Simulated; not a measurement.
# BeZnSe₂: relaxation step by step

Recipe of this trial structure of BeZnSe₂: random cell by space group and Wyckoff sites (Immm, No. 71). Its size is a rough estimate.

```
Be Zn Se
1.0
    -2.26072    2.73407    3.83844
     2.26072   -2.73407    3.83844
     2.26072    2.73407   -3.83844
Be Zn Se
1 1 2
Cartesian
  2.2607 0.0000 0.0000
  0.0000 2.7341 0.0000
  0.0000 0.0000 6.1107
  0.0000 0.0000 1.5662
```

Computed with DFT PBE, scalar-relativistic, plane waves, PAW. Cutoff 420 eV, Gaussian smearing, Γ-centred meshes. Cell and atoms relax first on a coarse mesh and then on a finer one. In between, the cell is made exact in the group found at 0.06 Å. In metals the finer mesh still leaves noise of several meV/atom or more. The steps can't lower the symmetry of their start. No spin polarisation.

Steps on the 6×6×6 mesh (4 atoms, 24 steps). The free energy counts from the last step; some steps are skipped; the plane-wave basis is renewed at times, which shifts energy and pressure.

```csv
step,ΔF (meV/atom),V (Å³/atom),P (GPa),largest force component (eV/Å)
1,612.5,23.73,-10.10,0.362
3,337.5,20.50,-6.39,0.039
5,150.2,18.39,-1.08,0.030
6,107.1,17.81,2.97,0.109
8,66.6,18.93,2.16,0.097
10,46.5,20.47,0.06,0.048
12,46.0,20.61,-0.04,0.001
13,32.8,20.61,0.80,0.002
15,13.6,22.00,0.63,0.006
17,5.9,23.52,0.24,0.048
19,3.2,23.86,0.14,0.005
20,2.0,24.34,0.16,0.011
22,0.6,25.89,0.06,0.011
24,0.0,26.29,0.01,0.004
```

The relaxed structure, after a last relaxation on the converged mesh:

```yaml
crystal:
  lattice:
    - [-1.70323, 3.43833, 4.52062]
    - [1.70323, -3.43833, 4.52062]
    - [1.70323, 3.43833, -4.52062]
  atoms:
    - { symbol: Be, position: [0.00000, 0.50000, 0.50000] }
    - { symbol: Zn, position: [0.50000, 0.50000, 0.00000] }
    - { symbol: Se, position: [0.22515, 0.00000, 0.22515] }
    - { symbol: Se, position: [0.77485, 0.00000, 0.77485] }
```

The symmetry stays Immm (No. 71). The volume per atom grows by 11.6 %, from 23.7 to 26.5 Å³. The shortest distance goes from 2.75 Å (Be–Se) to 2.30 Å (Be–Se). The energy falls by about 0.61 eV/atom (the start's value is from the coarse mesh). The end is written in a standard setting, so origin, axes and order of atoms can differ from the start's. Be is surrounded by 4 Se at 2.30 Å; Zn is surrounded by 4 Se at 2.54 Å; Se has 2 Be at 2.30 Å and 2 Zn at 2.54 Å.

For BeZnSe₂, the volume per atom is 26.5 Å³. The density is 3.6 g/cm³, the formation energy is −0.09 eV/atom and the gap on the 16×16×16 mesh of the 4-atom cell is 0 eV (a metal).

The zero of energy is the elements' standard structures at the same level; no fitted shifts are applied.

The last run used Gaussian smearing of 0.10 eV. Weakly bound directions are ill-defined at this level, which has no dispersion term. The zero gap may come from the functional, which often closes small gaps. The reference form of Se is held partly by dispersion forces, which this level lacks. Symmetry constrained the relaxation, so the result can be a saddle point. In all, the 3 runs took 10 min on 1 thread of Intel(R) Xeon(R) Platinum 8488C (Sapphire Rapids), on a shared host. Another cell of BeZnSe2 relaxed alike, in P-4m2, lies 0.64 eV/atom lower, so this cell isn't the stable form at this level.
